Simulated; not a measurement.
All numbers below come from DFT PBE, scalar-relativistic, plane waves, PAW. Settings: cutoff 420 eV, Γ-centred meshes spaced at most about 0.3 Å⁻¹, and about 0.25 Å⁻¹ or finer for metals (2π included), Gaussian smearing. No spin polarisation.

These are static total energies at zero pressure.

Problem. Order these relaxed structures of GaS2 by energy, lowest first, with the energy over the lowest of them.
A.

```
CELL_PARAMETERS angstrom
3.64375 0.00000 0.00000
0.00000 3.64375 0.00000
0.00000 0.00000 4.85186
ATOMIC_POSITIONS crystal
Ga 0.00000 0.00000 0.00000
S 0.50000 0.50000 0.29250
S 0.50000 0.50000 0.70750
```

B.

```
CELL_PARAMETERS angstrom
1.76407 1.01848 5.22625
-1.76407 1.01848 5.22625
0.00000 -2.03697 5.22625
ATOMIC_POSITIONS crystal
Ga 0.00065 0.00065 0.00065
S 0.75800 0.75800 0.75800
S 0.57465 0.57465 0.57465
```

C.

```
CELL_PARAMETERS angstrom
4.04807 0.00000 0.00000
0.00000 4.04807 0.00000
0.00000 0.00000 3.51468
ATOMIC_POSITIONS crystal
Ga 0.00000 0.00000 0.00000
S 0.50000 0.00000 0.50000
S 0.00000 0.50000 0.50000
```

D.

```
CELL_PARAMETERS angstrom
0.00000 5.19756 5.19756
5.19756 0.00000 5.19756
5.19756 5.19756 0.00000
ATOMIC_POSITIONS crystal
Ga 0.50000 0.50000 0.50000
Ga 0.75000 0.75000 0.75000
S 0.12500 0.62500 0.62500
S 0.62500 0.62500 0.12500
S 0.62500 0.62500 0.62500
S 0.62500 0.12500 0.62500
```

E.

```
CELL_PARAMETERS angstrom
3.35092 0.00000 0.00000
-1.67546 2.90198 0.00000
0.00000 0.00000 7.20894
ATOMIC_POSITIONS crystal
Ga 0.00000 0.00000 0.00000
S 0.33333 0.66667 0.20832
S 0.66667 0.33333 0.79168
```

Solution. E (0 meV/atom), B (91 meV/atom), A (184 meV/atom), C (383 meV/atom), D (395 meV/atom). Forms: E P-3m1; B 3R molybdenite type, R3m; A P4/mmm; C P4/mmm; D beta-cristobalite type, Fd-3m. Counting S atoms around Ga (those within 1.25 times the shortest such distance or 1.15 times the sum of covalent radii, 1.27 where that leaves under three; the shortest distance is added where it exceeds 1.18 times the sum of covalent radii): E has Ga 6; B has Ga 6; A has Ga 8 from 2.9 Å; C has Ga 8 from 2.7 Å; D has Ga 4. A holds S–S pairs (shortest 2.01 Å) (bonds between like non-metal atoms; other contacts aren't counted). All come from invented guesses.

The k mesh leaves some 4 meV/atom of noise in the energy of each metallic cell. No dispersion correction is applied, so the spacing and binding between layers, chains or molecules are poorly described (P-3m1, R3m), and this can change margins and order among such cells. In P-3m1, R3m, P4/mmm at 21.5 Å³/atom, P4/mmm at 19.2 Å³/atom an odd number of electrons in the primitive cell allows no gap without spin; a larger cell or a magnetic state could open one. Cells relaxed within their symmetry can be saddle points. Some structure types and database cells were kept out of the candidates from the start, so a known form may be missing.
